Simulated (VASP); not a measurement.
# CrO2 in VASP: further runs

The runs below take CrO2 through single point, with PBE, r2SCAN.

Program: VASP 6.6.1. These are calculated values, not measurements. Logs are shortened: lines on timing, memory, paths and dates and some standing lists are left out, and cuts for length are marked.

## 1. The slab as given

The cell holds a slab with vacuum, 3 atoms: a = 2.599 Å, b = 2.599 Å, c = 28.815 Å, α = 90.00°, β = 90.00°, γ = 120.00°.

The cell was built by a generator and needn't be a form met in nature.

## 2. Single point, PBE

File INCAR:

```
SYSTEM = CrO2
ALGO     = Fast           ! electronic algorithm
DIPOL    = 0.5 0.5 0.312
EDIFF    = 1E-7           ! SCF threshold, eV
ENCUT    = 520            ! plane-wave cutoff, eV
GGA      = PE             ! functional
IDIPOL   = 3            
ISIF     = 2              ! what is computed and relaxed
ISMEAR   = 0              ! smearing method
LASPH    = .True.         ! aspherical terms in the spheres
LCHARG   = .True.         ! write CHGCAR
LDIPOL   = .True.       
LELF     = .True.         ! ELF
LREAL    = .False.        ! projectors in reciprocal space
LVACPOTAV= .True.       
LVHAR    = .True.       
LWAVE    = .False.        ! write WAVECAR
NBANDS   = 19             ! bands
NELM     = 100            ! most SCF steps
PREC     = Accurate       ! precision mode
SIGMA    = 0.01           ! smearing width, eV
```

File KPOINTS:

```
k-points
0
Gamma
  9 9 1
  0 0 0
```

File POSCAR:

```
CrO2
1.0
    2.5992218032      0.0000000000      0.0000000000
   -1.2996109016      2.2509921116      0.0000000000
    0.0000000000      0.0000000000     28.8147732808
Cr O
1 2
Direct
    0.3333333333      0.6666666667      0.3123397818
    0.6666666667      0.3333333333      0.3520775642
    0.6666666667      0.3333333333      0.2726019994
```

Potentials or basis: VASP PAW PBE potentials, release 64 (Cr_pv, O).

Started as:

```bash
> cat potpaw_PBE.64/Cr_pv/POTCAR potpaw_PBE.64/O/POTCAR > POTCAR
> mpirun -np 1 vasp_std > vasp.out
```

OUTCAR:

```text
SYSTEM = CrO2
   EDIFF = 1E-7
   ENCUT = 520
   GGA = PE
   ISIF = 2
   ISMEAR = 0
   LASPH = .True.
   LREAL = .False.
   NELM = 100
   PREC = Accurate

 ion  position               nearest neighbor table
   1  0.333  0.667  0.312-   3 1.89   2 1.89   3 1.89   2 1.89   3 1.89   2 1.89
   2  0.667  0.333  0.352-   1 1.89   1 1.89   1 1.89
   3  0.667  0.333  0.273-   1 1.89   1 1.89   1 1.89

  LATTYP: Found a hexagonal cell.
 ALAT       =     2.5992218032
 C/A-ratio  =    11.0859231964

  Lattice vectors:

 A1 = (   2.5992218032,   0.0000000000,   0.0000000000)
 A2 = (  -1.2996109016,   2.2509921116,   0.0000000000)
 A3 = (   0.0000000000,   0.0000000000,  28.8147732808)

Analysis of symmetry for initial positions (statically):
=====================================================================
 Subroutine PRICEL returns:
 Original cell was already a primitive cell.

 Routine SETGRP: Setting up the symmetry group for a
 hexagonal supercell.

 Subroutine GETGRP returns: Found 12 space group operations
 (whereof  6 operations were pure point group operations)
 out of a pool of 24 trial point group operations.

The static configuration has the point symmetry C_3v.
 The point group associated with its full space group is D_3h.

Analysis of symmetry for dynamics (positions and initial velocities):
=====================================================================
 Subroutine PRICEL returns:
 Original cell was already a primitive cell.

 Routine SETGRP: Setting up the symmetry group for a
 hexagonal supercell.

 Subroutine GETGRP returns: Found 12 space group operations
 (whereof  6 operations were pure point group operations)
 out of a pool of 24 trial point group operations.

The dynamic configuration has the point symmetry C_3v.
 The point group associated with its full space group is D_3h.

 Subroutine INISYM returns: Found 12 space group operations
 (whereof  6 operations are pure point group operations),
 and found     1 'primitive' translations

----------------------------------------------------------------------------------------

                                     Primitive cell

  volume of cell :     168.5903

  direct lattice vectors                    reciprocal lattice vectors
     2.599221803  0.000000000  0.000000000     0.384730537  0.222124279  0.000000000
    -1.299610902  2.250992112  0.000000000     0.000000000  0.444248558  0.000000000
     0.000000000  0.000000000 28.814773281     0.000000000  0.000000000  0.034704420

  length of vectors
     2.599221803  2.599221803 28.814773281     0.444248558  0.444248558  0.034704420

  position of ions in fractional coordinates (direct lattice)
     0.333333333  0.666666667  0.312339782
     0.666666667  0.333333333  0.352077564
     0.666666667  0.333333333  0.272601999

  ion indices of the primitive-cell ions
   primitive index   ion index
                 1           1
                 2           2
                 3           3

----------------------------------------------------------------------------------------

 KPOINTS: k-points

Automatic generation of k-mesh.
 Grid dimensions read from file:
 generate k-points for:    9    9    1

 Generating k-lattice:

  Cartesian coordinates                     Fractional coordinates (reciprocal lattice)
     0.042747837  0.024680475  0.000000000     0.111111111  0.000000000  0.000000000
     0.000000000  0.049360951  0.000000000     0.000000000  0.111111111  0.000000000
     0.000000000  0.000000000  0.034704420     0.000000000  0.000000000  1.000000000

  Length of vectors
     0.049360951  0.049360951  0.034704420

  Shift w.r.t. Gamma in fractional coordinates (k-lattice)
     0.000000000  0.000000000  0.000000000

 Subroutine IBZKPT returns following result:
 ===========================================

 Found     12 irreducible k-points:

 Following reciprocal coordinates:
            Coordinates               Weight
  0.000000  0.000000  0.000000      1.000000
  0.111111  0.000000  0.000000      6.000000
  0.222222  0.000000  0.000000      6.000000
  0.333333  0.000000  0.000000      6.000000
  0.444444  0.000000  0.000000      6.000000
  0.111111  0.111111  0.000000      6.000000
  0.222222  0.111111  0.000000     12.000000
  0.333333  0.111111  0.000000     12.000000
  0.444444  0.111111  0.000000      6.000000
  0.222222  0.222222  0.000000      6.000000
  0.333333  0.222222  0.000000     12.000000
  0.333333  0.333333  0.000000      2.000000
   k-points           NKPTS =     12   k-points in BZ     NKDIM =     12   number of bands    NBANDS=     19
   number of dos      NEDOS =    301   number of ions     NIONS =      3
   total plane-waves  NPLWV =  86400
   dimension x,y,z NGX =    20 NGY =   20 NGZ =  216
   dimension x,y,z NGXF=    40 NGYF=   40 NGZF=  432
   ions per type =               1   2
   NGX,Y,Z   is equivalent  to a cutoff of  12.79, 12.79, 12.46 a.u.
   NGXF,Y,Z  is equivalent  to a cutoff of  25.58, 25.58, 24.92 a.u.
 SYSTEM =  CrO2
   PREC   = accura    normal or accurate (medium, high low for compatibility)
   ISTART =      0    job   : 0-new  1-cont  2-samecut
   ICHARG =      2    charge: 1-file 2-atom 10-const
   ISPIN  =      1    spin polarized calculation?
   LNONCOLLINEAR =      F non collinear calculations
   LSORBIT =      F    spin-orbit coupling
   LASPH  =      T    aspherical Exc in radial PAW
   ENCUT  =  520.0 eV  38.22 Ry    6.18 a.u.   4.83  4.83 53.58*2*pi/ulx,y,z
   NELM   =    100;   NELMIN=  2; NELMDL= -5     # of ELM steps
   EDIFF  = 0.1E-06   stopping-criterion for ELM
   LREAL  =      F    real-space projection
   EDIFFG = 0.1E-05   stopping-criterion for IOM
   NSW    =      0    number of steps for IOM
   IBRION =     -1    ionic relax: 0-MD 1-quasi-New 2-CG
   NFREE  =      0    steps in history (QN), initial steepest desc. (CG)
   ISIF   =      2    stress and relaxation
   ISYM   =      2    0-nonsym 1-usesym 2-fastsym
   POTIM  = 0.5000    time-step for ionic-motion
   TEBEG  =    0.0;   TEEND  =   0.0 temperature during run
   PSTRESS=    0.0 pullay stress
   NELECT =      24.0000    total number of electrons
   NUPDOWN=      -1.0000    fix difference up-down
   EMIN   =  10.00;   EMAX   =-10.00  energy-range for DOS
   EFERMI =   0.00;   METHOD = LEGACY
   ISMEAR =     0;   SIGMA  =   0.01  broadening in eV -4-tet -1-fermi 0-gaus
   EFERMI_NEDOS =   21; number of points for ismear=-14 and -15
   IALGO  =     68    algorithm
   IMIX   =      4    mixing-type and parameters
     AMIX     =   0.40;   BMIX     =  1.00
     AMIX_MAG =   1.60;   BMIX_MAG =  1.00
  volume/ion in A,a.u.               =      56.20       379.23
  Fermi-wavevector in a.u.,A,eV,Ry     =   0.854806  1.615350  9.941694  0.730694
  Thomas-Fermi vector in A             =   1.971459
   LORBIT       =      0    0 simple, 1 ext, 2 COOP (PROOUT), +10 PAW based schemes
   GGA     = PE    functional components
   LHFCALC =     F    Hartree Fock is set to
   AEXX    =    0.0000 exact exchange contribution
   IVDW    =     0    specifies the selected vdW correction
   LEPSILON=     F    determine dielectric tensor
   LRPA    =     F    only Hartree local field effects (RPA)
 non-spin polarized calculation
 RMM-DIIS sequential band-by-band and
 Gauss-broadening in eV      SIGMA  =   0.01
  energy-cutoff  :      520.00
  volume of cell :      168.59
 maximum number of plane-waves:      4578
 NGX is ok and might be reduce to    20
   NGX =  9   NGY =  9   NGZ =107

 dipolmoment           0.000000      0.000000     -0.000008 electrons x Angstroem

 number of electron      24.0000007 magnetization

 dipolmoment           0.000000      0.000000      0.000000 electrons x Angstroem

 Free energy of the ion-electron system (eV)
  ---------------------------------------------------
  ext. energy  EPLUGINS =         0.00000000
  ---------------------------------------------------
  free energy    TOTEN  =       -24.61799745 eV

  energy without entropy =      -24.61799745  energy(sigma->0) =      -24.61799745

 E-fermi :  -4.9741     XC(G=0):  -2.2998

 val. band max:       -5.0564691088   @ k =   0.0000   0.0000   0.0000
 cond. band min:      -4.6612450104   @ k =   0.3333   0.3333   0.0000
 fundamental gap:      0.3952240985
 Fermi energy:        -4.9741150649

 k-point     1 :       0.0000    0.0000    0.0000
  band No.  band energies     occupation
      1     -49.4477      2.00000
      2     -49.2095      2.00000
      3     -49.2095      2.00000
      4     -25.7654      2.00000
      5     -23.8889      2.00000
      6     -12.2106      2.00000
[... 11 lines left out ...]
     18       1.8896      0.00000
     19       2.1397      0.00000

 k-point     2 :       0.1111    0.0000    0.0000
  band No.  band energies     occupation
      1     -49.4310      2.00000
      2     -49.2888      2.00000
      3     -49.2263      2.00000
      4     -25.5807      2.00000
      5     -23.8493      2.00000
      6     -12.0092      2.00000
[... 11 lines left out ...]
     18       2.2470      0.00000
     19       2.5491      0.00000

 k-point     3 :       0.2222    0.0000    0.0000
  band No.  band energies     occupation
      1     -49.4861      2.00000
      2     -49.3888      2.00000
      3     -49.2686      2.00000
      4     -25.1039      2.00000
      5     -23.7447      2.00000
      6     -11.7713      2.00000
[... 11 lines left out ...]
     18       3.3004      0.00000
     19       3.6706      0.00000

 k-point     4 :       0.3333    0.0000    0.0000
  band No.  band energies     occupation
      1     -49.7051      2.00000
      2     -49.3405      2.00000
      3     -49.3164      2.00000
      4     -24.5420      2.00000
      5     -23.6170      2.00000
      6     -12.1292      2.00000
[... 11 lines left out ...]
     18       5.0182      0.00000
     19       5.4769      0.00000

 k-point     5 :       0.4444    0.0000    0.0000
  band No.  band energies     occupation
      1     -49.8450      2.00000
      2     -49.3475      2.00000
      3     -49.3088      2.00000
      4     -24.1612      2.00000
      5     -23.5277      2.00000
      6     -12.4051      2.00000
[... 11 lines left out ...]
     18       7.3352      0.00000
     19       7.3877      0.00000

 k-point     6 :       0.1111    0.1111    0.0000
  band No.  band energies     occupation
      1     -49.4200      2.00000
      2     -49.4016      2.00000
      3     -49.2629      2.00000
      4     -25.2498      2.00000
      5     -23.7767      2.00000
      6     -11.7599      2.00000
[... 11 lines left out ...]
     18       2.9518      0.00000
     19       3.3058      0.00000

 k-point     7 :       0.2222    0.1111    0.0000
  band No.  band energies     occupation
      1     -49.6115      2.00000
      2     -49.3563      2.00000
      3     -49.3244      2.00000
      4     -24.7289      2.00000
      5     -23.6572      2.00000
      6     -11.8755      2.00000
[... 11 lines left out ...]
     18       4.3370      0.00000
     19       4.7708      0.00000

 k-point     8 :       0.3333    0.1111    0.0000
  band No.  band energies     occupation
      1     -49.7756      2.00000
      2     -49.3790      2.00000
      3     -49.3163      2.00000
      4     -24.2547      2.00000
      5     -23.5424      2.00000
      6     -12.1445      2.00000
[... 11 lines left out ...]
     18       6.3679      0.00000
     19       6.5754      0.00000

 k-point     9 :       0.4444    0.1111    0.0000
  band No.  band energies     occupation
      1     -49.8394      2.00000
      2     -49.4005      2.00000
      3     -49.3004      2.00000
      4     -24.0626      2.00000
      5     -23.4944      2.00000
      6     -12.2047      2.00000
[... 11 lines left out ...]
     18       8.6077      0.00000
     19       8.6615      0.00000

 k-point    10 :       0.2222    0.2222    0.0000
  band No.  band energies     occupation
      1     -49.7165      2.00000
      2     -49.4240      2.00000
      3     -49.3193      2.00000
      4     -24.2931      2.00000
      5     -23.5446      2.00000
      6     -11.9009      2.00000
[... 11 lines left out ...]
     18       6.0382      0.00000
     19       6.5224      0.00000

 k-point    11 :       0.3333    0.2222    0.0000
  band No.  band energies     occupation
      1     -49.7667      2.00000
      2     -49.5066      2.00000
      3     -49.2950      2.00000
      4     -24.0038      2.00000
      5     -23.4626      2.00000
      6     -11.9539      2.00000
[... 11 lines left out ...]
     18       8.2392      0.00000
     19       8.3233      0.00000

 k-point    12 :       0.3333    0.3333    0.0000
  band No.  band energies     occupation
      1     -49.7066      2.00000
      2     -49.6140      2.00000
      3     -49.2866      2.00000
      4     -23.9058      2.00000
      5     -23.4268      2.00000
      6     -12.2446      2.00000
[... 11 lines left out ...]
     18       6.6811      0.00000
     19      10.2567      0.00000

------------------------ aborting loop because EDIFF is reached ----------------------------------------

 vacuum level on the upper side and lower side of the slab       (xc-potential included)        -0.120        -0.119

  FORCE on cell =-STRESS in cart. coord.  units (eV):
  Direction    XX          YY          ZZ          XY          YZ          ZX
  --------------------------------------------------------------------------------------
  -------------------------------------------------------------------------------------
  Total        1.4117290      1.4117290      1.4144894      0.0000000     -0.0000000      0.0000000
  in kB       13.4161962     13.4161962     13.4424290      0.0000000     -0.0000000      0.0000000
  external PRESSURE =      13.4249404 kB  Pullay stress =       0.0000000 kB

 VOLUME and BASIS-vectors are now :
 -----------------------------------------------------------------------------
  energy-cutoff  :      520.00
  volume of cell :      168.59
      direct lattice vectors                 reciprocal lattice vectors
     2.599221803  0.000000000  0.000000000     0.384730537  0.222124279  0.000000000
    -1.299610902  2.250992112  0.000000000     0.000000000  0.444248558  0.000000000
     0.000000000  0.000000000 28.814773281     0.000000000  0.000000000  0.034704420

 POSITION                                       TOTAL-FORCE (eV/Angst)
 -----------------------------------------------------------------------------------
     -0.00000      1.50066      9.00000         0.000000     -0.000000     -0.000000
      1.29961      0.75033     10.14504         0.000000      0.000000      0.643601
      1.29961      0.75033      7.85496        -0.000000      0.000000     -0.643601
 -----------------------------------------------------------------------------------
    total drift:                               -0.000001      0.000000     -0.000173

  FREE ENERGIE OF THE ION-ELECTRON SYSTEM (eV)
  ---------------------------------------------------
  free  energy   TOTEN  =       -24.6179974462 eV

  energy  without entropy=      -24.6179974462  energy(sigma->0) =      -24.61799745

 vacuum level on the upper side and lower side of the slab         2.154         2.154
```

Run time: 41 s. Hardware: 1 thread of Intel Xeon 6975P-C (Granite Rapids), shared host; peak memory 0.27 GiB.

Results:

```yaml
Free_energy: -24.6180 eV
Largest_force: 0.644 eV/Å
Band_gap_on_the_k_mesh: 0.40 eV, indirect (least direct gap 1.65 eV)
Ionisation_potential_of_the_upper_face: 7.21 eV
```

Forces on the atoms (eV/Å):
```
Cr   0.000  0.000  0.000
O    0.000  0.000  0.644
O    0.000  0.000 -0.644
```

Levels at points of the mesh, in eV from the valence-band top:
| k point | band 8 | band 9 | band 10 | band 11 | band 12 | band 13 | band 14 | band 15 | band 16 | band 17 |
| --- | --- | --- | --- | --- | --- | --- | --- | --- | --- | --- |
| (0.00, 0.00, 0.00) | -4.74 | -3.35 | -3.35 | -2.65 | 0.00 | 1.71 | 1.71 | 1.74 | 1.74 | 6.40 |

Spin polarisation is off, so any magnetic state and its effect on volume and gap are missing.

## 3. Single point, r2SCAN

POSCAR is that of step 2.

File INCAR.step1:

```
SYSTEM = CrO2
ALGO = Normal
DIPOL = 0.5 0.5 0.312
EDIFF = 1E-4
ENCUT = 520
GGA = PE
IDIPOL = 3
ISMEAR = 0
LASPH = .True.
LCHARG = .False.
LDIPOL = .True.
LREAL = .False.
LWAVE = .True.
NBANDS = 19
NELM = 100
PREC = Accurate
SIGMA = 0.01
```

File INCAR.step2:

```
SYSTEM = CrO2
ALGO = Normal
DIPOL = 0.5 0.5 0.312
EDIFF = 1E-6
ENCUT = 520
IDIPOL = 3
ISIF = 2
ISMEAR = 0
ISTART = 1
LASPH = .True.
LCHARG = .False.
LDIPOL = .True.
LMIXTAU = .True.
LREAL = .False.
LWAVE = .False.
METAGGA = R2SCAN
NBANDS = 19
NELM = 100
PREC = Accurate
SIGMA = 0.01
```

KPOINTS is that of step 2.

Potentials or basis: VASP PAW PBE potentials, release 64 (Cr_pv, O).

Started as:

```bash
> cat potpaw_PBE.64/Cr_pv/POTCAR potpaw_PBE.64/O/POTCAR > POTCAR
> cp INCAR.step1 INCAR
> mpirun -np 1 vasp_std > vasp.out
> cp INCAR.step2 INCAR
> mpirun -np 1 vasp_std > vasp.out
```

Wall time 2 min (1 thread of Intel Xeon 6975P-C (Granite Rapids), shared host); peak memory 0.32 GiB.

It converged, with:

- Free energy: -32.2814 eV
- Largest force: 0.170 eV/Å
- Band gap on the k mesh: 0.43 eV, indirect (least direct gap 1.65 eV)

Forces in eV/Å, atoms in the order of the input:
```
Cr   0.000  0.000  0.000
O    0.000  0.000  0.170
O    0.000  0.000 -0.170
```

Levels at points of the mesh, in eV from the valence-band top:
| k point | band 10 | band 11 | band 12 | band 13 | band 14 | band 15 |
| --- | --- | --- | --- | --- | --- | --- |
| (0.00, 0.00, 0.00) | -3.44 | -2.76 | 0.00 | 1.88 | 1.88 | 1.97 |

Caveat: the PAW data sets were made with another functional, which shifts forces and pressure a little. Spin polarisation is off, so any magnetic state and its effect on volume and gap are missing.
